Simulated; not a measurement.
**Relaxing lead (hcp)**

All numbers below come from DFT, PBEsol, plane waves (420 eV) with PAW, scalar-relativistic. The PAW files were generated under PBE, with cores re-solved for the functional.

k-point mesh 10×10×6, Fermi-Dirac smearing 0.1 eV, no spin polarisation. Cell and atoms relax.

Starting structure:

```
Pb
1.0
     3.50053    0.00000    0.00000
    -1.75026    3.03155    0.00000
     0.00000    0.00000    5.71636
Pb
2
Cartesian
  0.0000 2.0210 1.4291
  1.7503 1.0105 4.2873
```

Task: What cell does the relaxation end in?

Result: P6_3/mmc with a = 3.476 Å, c = 5.701 Å (c/a = 1.640); 29.83 Å³ per atom against 30.33 at the start (-1.6 %).

Task: How much energy does the relaxation gain?

Result: 1.2 meV per atom.

Path of the relaxation (the plane waves are chosen anew near the end, which can shift the energy a little):

```json
{"step": "0", "E − E(final) (meV/atom)": "1.25", "V (Å³/atom)": "30.331", "P (GPa)": "-0.73", "max force (eV/Å)": "0.000"}
{"step": "1", "E − E(final) (meV/atom)": "-0.04", "V (Å³/atom)": "29.782", "P (GPa)": "0.08", "max force (eV/Å)": "0.000"}
{"step": "2", "E − E(final) (meV/atom)": "-0.06", "V (Å³/atom)": "29.833", "P (GPa)": "0.00", "max force (eV/Å)": "0.000"}
{"step": "3", "E − E(final) (meV/atom)": "0.00", "V (Å³/atom)": "29.833", "P (GPa)": "0.00", "max force (eV/Å)": "0.000"}
```

Time and hardware: the PBEsol relaxation behind this (2 atoms in its input) took 9.2 s on 2 threads (processor not recorded). The program was a development build.
